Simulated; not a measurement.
**ZrS2: from a guess to a relaxed structure**

All numbers below come from DFT PBE, scalar-relativistic, plane waves, PAW. Cutoff 420 eV, Gaussian smearing, Γ-centred meshes. In-plane cell and atoms relax first on a coarse mesh and then on a converged one. The steps can't lower the symmetry of their start. No spin polarisation.

The cell of ZrS2 is invented: species swapped into a sheet modelled on a layer of VS2, with Zr on the V sites. Its size is a rough estimate.

Only a and b repeat, and vacuum parts the sheet from its images along c.

```
CELL_PARAMETERS angstrom
3.63132 0.00000 0.00000
-1.81566 3.14481 0.00000
0.00000 0.00000 17.00000
ATOMIC_POSITIONS crystal
Zr 0.00000 0.00000 0.49329
S 0.66667 0.33333 0.41725
S 0.33333 0.66667 0.58275
```

Energies over the elements count from the elements' standard structures at the same level, with no fitted energy shifts.

Question: Describe the relaxed structure.

Answer: The symmetry goes from p3m1 (No. 69) to p-3m1 (No. 72). The area per atom grows by 3.0 %, from 3.8 to 3.9 Å². The shortest distance goes from 2.46 Å (Zr–S) to 2.57 Å (Zr–S). The energy falls by about 0.06 eV/atom (the start's value is from the coarse mesh). The program sets the height of the box itself, so the height of the cell differs between start and end. In-plane cell: a = 3.685 Å, b = 3.685 Å, γ = 120.0°, thickness 2.90 Å between the outermost nuclei. Zr at height 1.45 Å has 6 S at 2.57 Å; S at height 0.00 Å has 3 Zr at 2.57 Å.

```cif
data_structure
_symmetry_space_group_name_H-M 'P 1'
_symmetry_Int_Tables_number 1
_cell_length_a 3.6852
_cell_length_b 3.6852
_cell_length_c 29.4271
_cell_angle_alpha 90.000
_cell_angle_beta 90.000
_cell_angle_gamma 120.000
_cell_volume 346.10
loop_
_atom_site_label
_atom_site_type_symbol
_atom_site_fract_x
_atom_site_fract_y
_atom_site_fract_z
_atom_site_occupancy
Zr1 Zr 0.00000 0.00000 0.28756 1
S1 S 0.66667 0.33333 0.23835 1
S2 S 0.33333 0.66667 0.33677 1
```

Question: How does it come out in energy, and is it a metal?

Answer:

- Formation energy: −1.564 eV/atom
- Gap on the 12×12×1 mesh of the 3-atom cell: 1.20 eV

It lies below the elements, which doesn't yet make it stable against other compounds or structures.

The last run used Gaussian smearing of 0.02 eV. Kohn–Sham gaps at this level usually fall short of measured ones. The reference form of S is held partly by dispersion forces, which this level lacks. A later test with randomly moved atoms came back to the same energy, though modes that don't fit the test's cell weren't probed. In all, the 3 runs took 72 s on 1 thread of Arm Neoverse V1, on a shared host.
